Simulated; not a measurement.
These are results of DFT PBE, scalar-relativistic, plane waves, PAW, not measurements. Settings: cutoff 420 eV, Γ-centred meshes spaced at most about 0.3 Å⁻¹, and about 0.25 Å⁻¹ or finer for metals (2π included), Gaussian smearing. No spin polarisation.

All energies are static (0 K, no zero-point motion).

Two forms of Ti₂Cl were relaxed alike.

A.

```cif
data_structure
_symmetry_space_group_name_H-M 'P6_3/mmc'
_symmetry_Int_Tables_number 194
_cell_length_a 3.1526
_cell_length_b 3.1526
_cell_length_c 11.6166
_cell_angle_alpha 90.000
_cell_angle_beta 90.000
_cell_angle_gamma 120.000
_cell_volume 99.99
loop_
_atom_site_label
_atom_site_type_symbol
_atom_site_symmetry_multiplicity
_atom_site_Wyckoff_symbol
_atom_site_fract_x
_atom_site_fract_y
_atom_site_fract_z
_atom_site_occupancy
Ti1 Ti 4 f 0.33333 0.66667 0.41238 1
Cl1 Cl 2 b 0.00000 0.00000 0.25000 1
```

B.

```cif
data_structure
_symmetry_space_group_name_H-M 'R-3m:H'
_symmetry_Int_Tables_number 166
_cell_length_a 3.1255
_cell_length_b 3.1255
_cell_length_c 42.5909
_cell_angle_alpha 90.000
_cell_angle_beta 90.000
_cell_angle_gamma 120.000
_cell_volume 360.31
loop_
_atom_site_label
_atom_site_type_symbol
_atom_site_symmetry_multiplicity
_atom_site_Wyckoff_symbol
_atom_site_fract_x
_atom_site_fract_y
_atom_site_fract_z
_atom_site_occupancy
Ti1 Ti 6 c 0.66667 0.33333 0.92252 1
Ti2 Ti 6 c 0.33333 0.66667 0.97358 1
Cl1 Cl 6 c 0.00000 0.00000 0.88365 1
```

Question: Which is lower in energy, and by how much?

Answer: B is lower, by 234 meV/atom. A has space group P6_3/mmc (No. 194), 16.7 Å³/atom and no gap on its mesh; B has space group R-3m (No. 166), 20.0 Å³/atom and no gap. Counting Cl atoms around Ti (those within 1.25 times the shortest such distance or 1.15 times the sum of covalent radii, 1.27 where that leaves under three; a plus sign parts nearer from farther groups; the shortest distance is added where it exceeds 1.18 times the sum of covalent radii; a slash parts the counts of unlike sites), A has Ti 3 and B has Ti 3/3+3 from 4.2 Å. In A, Ti is surrounded by 3 Cl at 2.62 Å, 3 Ti at 2.73 Å and 6 Ti at 3.15 Å; around Cl lie 6 Ti at 2.62 Å and 6 Cl at 3.15 Å. In B, around Ti on its first site lie 3 Cl at 2.45 Å, 3 Ti at 2.83 Å and 6 Ti at 3.13 Å; around Ti on its second site lie 6 Ti at 2.83–2.88 Å and 6 Ti at 3.13 Å; around Cl lie 3 Ti at 2.45 Å. Both come from invented guesses.

Cells relaxed within their symmetry can be saddle points.
